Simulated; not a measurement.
**Relaxing mercury (simple cubic)**

The calculation used DFT, PBEsol, plane waves (420 eV) with PAW, scalar-relativistic. The PAW files were generated under PBE, with cores re-solved for the functional.

k-point mesh 11×11×11, Fermi-Dirac smearing 0.1 eV, no spin polarisation. Cell and atoms relax.

Starting structure:

```xyz
1
Lattice="2.9208 0.0000 0.0000 0.0000 2.9208 0.0000 0.0000 0.0000 2.9208" Properties=species:S:1:pos:R:3 pbc="T T T"
Hg    0.0000    0.0000    0.0000
```

The pressure at the start is 1.2 GPa. By how much does the volume change?

From 24.92 to 25.57 Å³ per atom, 2.6 %. The final cell has a = 2.946 Å.

How much energy does the relaxation gain?

2.3 meV per atom.

Timing: the PBEsol relaxation behind this needed 1.6 s on 2 threads (processor not recorded). The program was a development build.
